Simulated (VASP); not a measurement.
GePd:

```
Ge Pd
1.0
     3.17167    0.00000    0.00000
     0.00000    3.17167    0.00000
     0.00000    0.00000    3.17167
Ge Pd
1 1
Direct
  0.00000 0.00000 0.00000
  0.50000 0.50000 0.50000
```

The cell was built by a generator and needn't be a form met in nature.

```yaml
Program: VASP 6.6.1
Task: relaxation of cell and atoms
Functional: r2SCAN
Potentials_or_basis: VASP PAW PBE potentials, release 64 (Ge_d, Pd)
Cutoff: 600 eV
k_mesh: 8 × 8 × 8
Occupations: gaussian, width 0.05 eV
Spin: no spin polarisation
```

At the start: pressure -3.3 GPa; volume 15.95 Å³/atom.

Q: Where does the relaxation end?

A: Over 3 steps the energy falls by 4.5 meV/atom and the volume is 15.54 Å³/atom (-2.6 %); space group Pm-3m (No. 221, to 0.05 Å).

Step by step:
| step | energy change (eV) | largest force (eV/Å) | pressure (GPa) | volume (Å³) |
| --- | --- | --- | --- | --- |
| 1 | 0.0000 | 0.0000 | -3.29 | 31.91 |
| 2 | -0.0023 | 0.0000 | 3.37 | 30.41 |
| 3 | -0.0090 | 0.0000 | 0.04 | 31.08 |

Final structure:
```
Ge Pd
1.0
     3.14398    0.00000    0.00000
     0.00000    3.14398    0.00000
     0.00000    0.00000    3.14398
Ge Pd
1 1
Direct
  0.00000 0.00000 0.00000
  0.50000 0.50000 0.50000
```

Caveat: the PAW data sets were made with another functional, which shifts forces and pressure a little.

The r2SCAN cell relaxation behind this (2 atoms in its input) took 3.8 min (wall time) on one MPI rank of Intel Xeon Platinum 8488C (Sapphire Rapids). Launch command: `mpirun -np 1 vasp_std > vasp.out`. The host was shared, so the time is rough.
